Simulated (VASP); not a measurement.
Here is a VASP 6.6.1 calculation.

Contents of INCAR:

```
SYSTEM = Zn2SnN2
ALGO = Fast
EDIFF = 1E-4
EDIFFG = -0.08
ENCUT = 520
GGA = PE
IBRION = 2
ISIF = 3
ISMEAR = 0
LASPH = .TRUE.
LCHARG = .FALSE.
LREAL = .FALSE.
LWAVE = .FALSE.
NELM = 60
NSW = 24
PREC = Normal
SIGMA = 0.15
```

KPOINTS

```
k-points
0
G
  5 5 5
  0 0 0
```

File POSCAR:

```
Zn2SnN2
1.0
   -1.8500000000      1.8500000000      5.4000000000
    1.8500000000     -1.8500000000      5.4000000000
    1.8500000000      1.8500000000     -5.4000000000
Zn Sn N
2 1 2
Direct
    0.2500000000      0.7500000000      0.5000000000
    0.7500000000      0.2500000000      0.5000000000
    0.0000000000      0.0000000000      0.0000000000
    0.3450000000      0.3450000000      0.0000000000
    0.6550000000      0.6550000000      0.0000000000
```

Potentials or basis: VASP PAW PBE potentials, release 64 (Zn, Sn_d, N).

Launch:

```sh
$ cat potpaw_PBE.64/Zn/POTCAR potpaw_PBE.64/Sn_d/POTCAR potpaw_PBE.64/N/POTCAR > POTCAR
$ mpirun -np 1 vasp_std > vasp.out
```

Q: Estimate the space group after relaxing (to 0.05 Å).

A: I4/mmm (No. 139).

Q: Estimate the band gap on the k mesh.

A: 0.31 eV, indirect (least direct gap 0.48 eV).

Q: Predict the relaxed cell.

A: a = 6.126 Å, b = 6.126 Å, c = 6.126 Å, α = 146.07°, β = 146.07°, γ = 48.74°.

Q: Predict the relaxed volume.

A: 14.26 Å³/atom.

Forces on the atoms (eV/Å):
```
Zn   0.000  0.000  0.000
Zn   0.000  0.000  0.000
Sn   0.000  0.000  0.000
N    0.000  0.000  0.030
N    0.000  0.000 -0.030
```

Caveat: the k mesh is coarse (spacing up to 0.48 Å⁻¹), so the values aren't converged; spin-orbit coupling is left out, which moves the levels of the heavy elements; an odd mesh through Γ misses points on the zone boundary, where band edges often lie; the relaxation stopped at a loose force limit of 0.08 eV/Å, so its end isn't a converged minimum.

Cost: the PBE cell relaxation behind this (5 atoms in its input) needed 96 s (wall time) on one MPI rank of Intel Xeon 6975P-C (Granite Rapids). The host was shared, so the time is rough.
